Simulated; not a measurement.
## A series in volume per atom on MgS

Periodic Kohn-Sham DFT of a crystal at fixed atoms; pressure and stress are positive in compression; the energy is the free energy less that of spherical unpolarised free atoms; site moments are those in the method's own spheres, positive along +z. The results are calculated, by an electronic-structure code.

Cell of the first row (space group F-43m, No. 216):
```
cell vectors (Å)
   0.0000     2.8001     2.8001
   2.8001     0.0000     2.8001
   2.8001     2.8001     0.0000
atoms (fractions of the cell vectors)
Mg  0.00000  0.00000  0.00000
S   0.25000  0.25000  0.25000
```

Settings of every row: method all-electron LAPW; functional PBE; relativity scalar; k mesh 13x13x13; filling fermi-dirac; smearing width 0.05 eV; basis error target 0.5 meV/atom; nucleus gaussian.

Atom start moment: 0 on all atoms.

Limits: the cell comes from a prototype or a list of computed structures and needn't be the stable phase.

```csv
row,volume per atom (Å³),energy less free atoms (eV/atom),pressure (GPa)
1,21.954,-4.2101,3.168
2,22.532,-4.2184,1.497
3,23.11,-4.2211,0.025
4,23.687,?,?
5,24.265,-4.2121,-2.415
```

Question: what energy less free atoms and pressure should row 4 give?

Worked fit of energy less free atoms. Take u = (V_r/V)^(2/3) − 1 with V_r = 22.821 Å³ an atom, which is twice the finite (Eulerian) strain; such expansions in the strain, on which the Birch-Murnaghan equation of state is built, carry the rest volume and the bulk modulus. The shown rows have u = 0.02616, 0.00853, -0.00835, -0.04008. Least squares give energy less free atoms = −4.22041 + 0.1568 × u + 9.085 × u² eV/atom; a straight line predicts inner rows, each left out in turn, worse (root mean square 0.0062 against 3e-05 eV/atom). All shown rows lie on it to the printed digit. Its lowest point lies at u = -0.0086, or V = 23.12 Å³ an atom, and the curvature there gives the bulk modulus at fixed shape and fractions, B = (4/9)(1 + u)² E″(u)/V = 55 GPa. The withheld row has u = -0.02452, so the fit gives −4.22041 + 0.1568 × (-0.02452) + 9.085 × (-0.02452)² = -4.2188 eV/atom.

The calculation gave -4.2188 eV/atom. The fit meets it to the printed digit.

Worked fit of pressure. Take u = (V_r/V)^(2/3) − 1 with V_r = 22.821 Å³ an atom, which is twice the finite (Eulerian) strain; such expansions in the strain, on which the Birch-Murnaghan equation of state is built, carry the rest volume and the bulk modulus. The shown rows have u = 0.02616, 0.00853, -0.00835, -0.04008. Least squares give pressure = 0.738 + 87.265 × u + 214.6 × u² GPa; a straight line predicts inner rows, each left out in turn, worse (root mean square 0.15 against 0.0019 GPa). The rows lie off it by 0.000, -0.001, 0.001, 0.000. The pressure vanishes at u = -0.0086, or V = 23.12 Å³ an atom, and there the bulk modulus at fixed shape and fractions is B = −V dP/dV = (2/3)(1 + u) dP/du = 55.2 GPa. The withheld row has u = -0.02452, so the fit gives 0.738 + 87.265 × (-0.02452) + 214.6 × (-0.02452)² = -1.273 GPa.

The calculation gave -1.272 GPa. The fit lies 0.001 GPa (0.018 % of the column's range) below it, one unit of the last digit.

Timing: 5 timed runs behind this (inputs of 2 atoms) took 21 to 27 s of wall time each (median 22 s), on one thread (processor not recorded). Launch command: `dft run input.yaml --threads 1 --pin off --max-ram 2048MiB --backend cpu --events-out ev --progress --plain --runs-dir out`. The program was a development build.
